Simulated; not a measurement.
## Notes on LaCuSO

```
La S O Cu
1.0
     3.98114    0.00000    0.00000
     0.00000    3.98114    0.00000
     0.00000    0.00000    8.87168
La S O Cu
2 2 2 2
Cartesian
  0.9953 0.9953 1.2076
  2.9859 2.9859 7.6641
  0.9953 0.9953 6.1598
  2.9859 2.9859 2.7119
  2.9859 0.9953 0.0000
  0.9953 2.9859 0.0000
  2.9859 0.9953 4.4358
  0.9953 2.9859 4.4358
```

The numbers come from plane-wave PAW DFT: PBE, no spin polarisation, 420 eV, 7×7×3 Γ-centred k points, fermi-dirac occupations (width 0.1 eV). Nothing was relaxed.

**Question.** What do density and ELF say about some of the short contacts?

**Answer.** La–O at 2.33 Å: least valence density 0.50 e/Å³ and ELF 0.23 there. S–Cu at 2.63 Å: least valence density 0.27 e/Å³ and ELF 0.18 there. Cu–Cu at 2.82 Å: least valence density 0.16 e/Å³ and ELF 0.16 there. Both are smooth PAW fields, read partly inside the augmentation spheres.

**Question.** Where is the largest force?

**Answer.** The largest is on S3 (and as large on other atoms): 1.80 eV/Å, components (0.00, 0.00, -1.80). It makes 49° with the line to a nearest neighbour, Cu7 at 2.63 Å.

**Question.** What is the band gap?

**Answer.** The gap is 1.44 eV, direct at the points sampled. A semilocal functional usually gives too small a gap.

**Question.** Is the cell too large or too small?

**Answer.** The pressure is -0.1 GPa (compression positive), so with the atoms held at these fractions the cell is close to zero pressure; the forces are large, so a full relaxation may end otherwise. The principal stresses -1.6, 0.7, 0.7 GPa differ, so its shape would change too.

**Question.** Which orbitals make up the band edges?

**Answer.** Within 0.7 eV of the edges, the states project mainly on Cu d (64 %) and S p (28 %) below the gap and on S p (31 %), Cu s (30 %) and S s (14 %) above it.

**Question.** How is the charge shared?

**Answer.** Bader charges in e: La +1.97, Cu +0.35, S -1.04, O -1.28. In the mean La gives up most and O takes most.

**Question.** Is it stable against the elements?

**Answer.** -1.95 eV an atom against the elements' usual phases (free molecules for gases, crystals otherwise, with no correction for O₂ or N₂), so it is bound against them; other compounds may still compete. Relaxing would lower it.

Origin: a known structure type with other elements, at an estimated volume, so it need not be a known compound. Caveats: atoms or cell far from equilibrium; f levels without a U or exact exchange are poorly placed.

The run behind this (8 atoms in its input) took 66 s (wall time) on one thread (processor not recorded). The program was a development build.
